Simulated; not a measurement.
# How far is this CuI from the hull?

Method: DFT PBE, scalar-relativistic, plane waves, PAW. All cells share a 420 eV cutoff and Γ-centred k meshes spaced at most about 0.3 Å⁻¹ (about 0.25 or finer for metals, 2π included). No spin polarisation.

Formation energies are uncorrected and refer to the elements' standard structures at the same level.

All energies are static (0 K, no zero-point motion). Weakly bound directions are ill-defined at this level, which has no dispersion term (P-3m1), and this can change margins and order among such cells. These runs have no spin–orbit coupling, which can matter for I. No Hubbard U is applied to the 3d shell of Cu. The reference form of I is held partly by dispersion forces, which this level lacks.

The competitors are the elements and 4 reference phases of this chemical system (from databases or known types: Cu13I15, Cu16I19, CuI, CuI2), relaxed at the same level; other known phases may be missing.

The candidate was reached from: close-packed anion layers stacked A, repeated with a shift to B, changed on relaxing.

```
Cu I
1.0
     0.00000    2.86762    2.86762
     2.86762    0.00000    2.86762
     2.86762    2.86762    0.00000
Cu I
1 1
Cartesian
  2.8676 2.8676 2.8676
  0.0000 0.0000 0.0000
```

Q: Is it stable, and against what?

A: Not the lowest form: another structure of the same formula lies lower. Its formation energy is 0.094 eV/atom. The lowest competing phase at this composition is this:

| phase | space group | source | share of atoms | ΔE_f (eV/atom) |
| --- | --- | --- | --- | --- |
| CuI | P-3m1 (No. 164) | Materials Project | 1.0000 | -0.150 |

The candidate lies 0.24 eV/atom above this phase. The guess has relaxed into a known cell: it matches a Materials Project cell. A listed cell this far over the hull points to a high-pressure or hypothetical entry, or to an error of the functional. The Crystallography Open Database lists this formula in another space group (No. 129, 156, 166, 186). It has the rock salt type.
